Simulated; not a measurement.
Computed with DFT PBE, scalar-relativistic, plane waves, PAW. Settings: cutoff 420 eV, Γ-centred meshes spaced at most about 0.3 Å⁻¹, and about 0.25 Å⁻¹ or finer for metals (2π included), Gaussian smearing. No spin polarisation.

These are static total energies at zero pressure.

Compare these two cells of ZnCd3O, each relaxed at this level.

A.

```yaml
crystal:
  lattice:
    - [4.07775, 0.00000, 0.00000]
    - [0.00000, 4.07775, 0.00000]
    - [0.00000, 0.00000, 6.30929]
  atoms:
    - { symbol: Zn, position: [0.50000, 0.50000, 0.54032] }
    - { symbol: Cd, position: [0.50000, 0.00000, 0.19867] }
    - { symbol: Cd, position: [0.00000, 0.50000, 0.19867] }
    - { symbol: Cd, position: [0.00000, 0.00000, 0.65959] }
    - { symbol: O, position: [0.00000, 0.00000, 0.01097] }
```

B.

```yaml
crystal:
  lattice:
    - [4.63752, 0.00000, 0.00000]
    - [0.00000, 4.63752, 0.00000]
    - [0.00000, 0.00000, 4.63752]
  atoms:
    - { symbol: Zn, position: [0.50000, 0.50000, 0.50000] }
    - { symbol: Cd, position: [0.50000, 0.00000, 0.00000] }
    - { symbol: Cd, position: [0.00000, 0.50000, 0.00000] }
    - { symbol: Cd, position: [0.00000, 0.00000, 0.50000] }
    - { symbol: O, position: [0.00000, 0.00000, 0.00000] }
```

**Question.** Which would you expect to be lower, and how large is the difference?

**Answer.** A is lower, by 105 meV/atom. A has space group P4mm (No. 99), 21.0 Å³/atom and no gap on its mesh; B has the antiperovskite type, space group Pm-3m (No. 221), 19.9 Å³/atom and no gap. Counting Cd or Zn atoms around O (for each partner element, those within 1.25 times its shortest distance or 1.15 times the sum of covalent radii, where it is the nearest in units of that sum or under 1.3), A has O 5 and B has O 6. The lower one is the more open, so pressure narrows the difference. In A, Zn has 8 Cd at 2.97–2.98 Å; around Cd on a site of symmetry 2mm lie 2 O at 2.36 Å, 4 Cd at 2.88 Å and 2 Zn at 2.97 Å; around O lie 1 Cd at 2.22 Å and 4 Cd at 2.36 Å; 1 more site not described. In B, Zn is surrounded by 12 Cd at 3.28 Å; around Cd lie 2 O at 2.32 Å, 4 Zn at 3.28 Å and 8 Cd at 3.28 Å; O is surrounded by 6 Cd at 2.32 Å. Both come from invented guesses.

Cells relaxed within their symmetry can be saddle points.
